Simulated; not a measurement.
## GaSb3, before and after

The guess for GaSb3 was made by a generator: random cell by space group and Wyckoff sites (P2/m, No. 10). Lengths were set from tabulated atomic sizes, so they are only a guess.

start.cif

```cif
data_structure
_symmetry_space_group_name_H-M 'P2/m'
_symmetry_Int_Tables_number 10
_cell_length_a 4.1030
_cell_length_b 7.2775
_cell_length_c 4.1792
_cell_angle_alpha 90.000
_cell_angle_beta 110.587
_cell_angle_gamma 90.000
_cell_volume 116.82
loop_
_atom_site_label
_atom_site_type_symbol
_atom_site_symmetry_multiplicity
_atom_site_Wyckoff_symbol
_atom_site_fract_x
_atom_site_fract_y
_atom_site_fract_z
_atom_site_occupancy
Ga1 Ga 1 e 0.50000 0.50000 0.00000 1
Sb1 Sb 2 k 0.00000 0.21681 0.50000 1
Sb2 Sb 1 g 0.50000 0.00000 0.50000 1
```

These are results of DFT PBE, scalar-relativistic, plane waves, PAW, not measurements. Cutoff 420 eV, Gaussian smearing, Γ-centred meshes. Cell and atoms relax first on a coarse mesh, the cell is then made exact in the group found at 0.06 to 0.08 Å, and last on a converged mesh; the steps can't lower the symmetry of their start. No spin polarisation.

end.cif

```cif
data_structure
_symmetry_space_group_name_H-M 'Pmmm'
_symmetry_Int_Tables_number 47
_cell_length_a 3.1443
_cell_length_b 4.2787
_cell_length_c 8.1209
_cell_angle_alpha 90.000
_cell_angle_beta 90.000
_cell_angle_gamma 90.000
_cell_volume 109.25
loop_
_atom_site_label
_atom_site_type_symbol
_atom_site_symmetry_multiplicity
_atom_site_Wyckoff_symbol
_atom_site_fract_x
_atom_site_fract_y
_atom_site_fract_z
_atom_site_occupancy
Ga1 Ga 1 g 0.00000 0.50000 0.50000 1
Sb1 Sb 2 s 0.50000 0.00000 0.27712 1
Sb2 Sb 1 f 0.50000 0.50000 0.00000 1
```

The symmetry goes from P2/m (No. 10) to Pmmm (No. 47). The volume per atom shrinks by 6.5 %, from 29.2 to 27.3 Å³. The shortest distance goes from 2.59 Å (Sb–Sb) to 3.11 Å (Sb–Sb). The end is written in a standard setting, so origin, axes and order of atoms can differ from the start's.

* Volume per atom: 27.31 Å³
* Density: 6.61 g/cm³
* Formation energy: +0.09 eV/atom
* Gap on the 12×6×8 mesh of the 4-atom cell: 0 eV (a metal)

Energies over the elements count from the elements' standard structures at the same level, with no fitted energy shifts. A positive value: parting into the elements would lower its energy.

The last run used Gaussian smearing of 0.10 eV. The end has P2/m (No. 10) at a tolerance of 0.01 Å; the cell shown is made exact in the group found at 0.05 Å. These runs have no spin–orbit coupling, which can matter for Sb. Symmetry constrained the relaxation, so the result can be a saddle point. Another cell of the same search, in P3m1, lies 110 meV/atom lower, so this cell isn't the stable form at this level.

Cost: 3 of the runs behind this (PBE cell relaxation; inputs of 4 to 8 atoms) took 50 s to 3.3 min of wall time each, on one thread of Intel Xeon 6975P-C (Granite Rapids). Launch command: `dft run input.yaml --threads 1 --pin off --max-ram 2560MiB --backend cpu --events-out ev --progress --plain --runs-dir out`. The hosts were shared, and the program was a development build.
